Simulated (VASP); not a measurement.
## From an unnamed-code input to VASP: CsI (distorted rocksalt)

Unnamed-code input

```yaml
crystal:
  lattice:
    - [0.0151, 3.9095, 3.9649]
    - [4.0155, -0.0058, 3.9858]
    - [3.9628, 3.8778, 0.0468]
  atoms:
    - { symbol: Cs, position: [0.9932, 0.991, 0.9926] }
    - { symbol: I, position: [0.4972, 0.4965, 0.4961] }
kpoints:
  mp_grid: { grid: [6, 6, 6] }
hamiltonian:
  xc: pbe
scf:
  occupations: { method: fermi_dirac, width: 0.02 }
  n_extra_bands: 4
output:
  forces: true
  stress: true
  eigenvalues: true
```

Question: Write VASP inputs for this cell and level of theory.

Answer: 

INCAR

```
ISIF = 2
NELM = 120
LELF = .TRUE.
ENCUT = 520
NSW = 0
NBANDS = 15
IBRION = -1
LREAL = .FALSE.
GGA = PE
LCHARG = .TRUE.
SIGMA = 0.02
PREC = Accurate
ISMEAR = -1
LWAVE = .FALSE.
LASPH = .TRUE.
EDIFF = 1E-7
```

KPOINTS

```
KPOINTS created by Atomic Simulation Environment
0
Gamma
6 6 6
0 0 0
```

POSCAR

```
Cs I
 1.0000000000000000
     0.0151000000000000    3.9095000000000000    3.9649000000000001
     4.0155000000000003   -0.0058000000000000    3.9857999999999998
     3.9628000000000001    3.8778000000000001    0.0468000000000000
 Cs  I
   1   1
Cartesian
  7.9278331000000009  7.7262718800000005  7.9343201599999995
  3.9671485500000001  3.8647002800000001  3.9735154599999998
```

VASP ran with the recommended PBE PAW datasets (16 valence electrons in the cell). Other inputs would serve too.

```
                                           unnamed       VASP
gap between bands v and c on the k mesh    3.83 eV    3.82 eV
         least direct gap on the k mesh    3.83 eV    3.82 eV
                               pressure   -0.1 GPa   -0.1 GPa
                          largest force  0.04 eV/Å  0.04 eV/Å
```

Datasets and cutoffs are each program's own. VASP's cell holds 16 valence electrons and the unnamed code's 26. The unnamed code's stress includes a Pulay correction; VASP's doesn't.

Time and hardware: the PBE single point behind this (2 atoms in its input) took 4 min (wall time) on one MPI rank of Intel Xeon Platinum 8488C. The command was `mpirun -np 1 vasp_std`. The host was shared with other jobs, which can slow a run.
